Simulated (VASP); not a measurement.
# AlAu: relaxation of cell and atoms with PBE

AlAu:

```
Al Au
1.0
     1.83802    1.06118    3.04680
    -1.83802    1.06118    3.04680
     0.00000   -2.12236    3.04680
Al Au
1 1
Direct
  0.00000 0.00000 0.00000
  0.50000 0.50000 0.50000
```

The cell was built by a generator and needn't be a form met in nature.

```json
{
  "Program": "VASP 6.6.1",
  "Task": "relaxation of cell and atoms",
  "Functional": "PBE",
  "Potentials or basis": "VASP PAW PBE potentials, release 64 (Al, Au)",
  "Cutoff": "600 eV",
  "k mesh": "6 × 6 × 6",
  "Occupations": "gaussian, width 0.1 eV",
  "Spin": "no spin polarisation",
  "Dipole correction": "no",
  "Further INCAR settings": "ALGO = Normal; EDIFF = 1e-07; IBRION = 2; EDIFFG = -0.04; NSW = 90; ISIF = 3"
}
```

```
Relaxed volume                         : 17.55 Å³/atom
Relaxed cell                           : a = 4.349 Å, b = 4.349 Å, c = 4.349 Å, α = 43.31°, β = 43.31°, γ = 43.31°
Space group after relaxing (to 0.05 Å) : R-3m (No. 166)
Energy gained by relaxing              : 92.0 meV/atom
Ionic steps                            : 15
Pressure after relaxing                : 0.0 GPa
Band gap on the k mesh                 : none (metal or under the smearing width)
```

Stress tensor (GPa, compression positive):
```
 0.20  0.00  0.00
 0.00  0.20  0.00
 0.00  0.00 -0.26
```

Step by step:
```tsv
step	energy change (eV)	largest force (eV/Å)	pressure (GPa)	volume (Å³)
1	0.0000	0.0000	7.27	35.66
2	-0.0348	0.0000	-3.94	39.99
3	-0.0567	0.0000	-0.25	38.22
4	-0.0617	0.0000	-0.26	38.19
5	-0.0670	0.0000	-0.35	38.13
6	-0.0840	0.0000	-0.91	37.97
7	-0.1468	0.0000	-1.18	37.45
8	-0.1577	0.0000	-1.55	37.16
9	-0.1641	0.0000	-1.66	36.47
10	-0.1738	0.0000	1.26	35.11
11	-0.1739	0.0000	1.78	34.91
12	-0.1760	0.0000	2.35	34.62
13	-0.1762	0.0000	2.60	34.52
14	-0.1800	0.0000	1.94	34.66
15	-0.1839	0.0000	0.05	35.10
```

Final structure:
```
Al Au
1.0
     1.60480    0.92653    3.93466
    -1.60480    0.92653    3.93466
     0.00000   -1.85306    3.93466
Al Au
1 1
Direct
  0.00000 0.00000 0.00000
  0.50000 0.50000 0.50000
```

Levels at points of the mesh, in eV from the Fermi level:
```csv
k point,band 4,band 5,band 6,band 7,band 8,band 9,band 10,band 11
"(0.00, 0.00, 0.00)",-4.65,-4.18,-4.18,-0.38,3.73,8.23,8.23,11.70
"(0.50, 0.00, 0.00)",-4.66,-4.40,-3.09,-1.37,2.67,5.11,6.86,7.92
"(0.50, 0.50, 0.00)",-4.38,-3.26,-3.08,-0.89,-0.63,2.92,4.05,8.39
"(0.50, 0.50, 0.50)",-4.70,-4.62,-4.04,-4.04,8.84,9.33,9.33,9.93
```

Wall time 2.3 min on 1 thread of Intel(R) Xeon(R) Platinum 8488C (Sapphire Rapids) (shared host), peak memory 0.18 GiB.

Spin-orbit coupling is left out, which matters for the levels of Au.
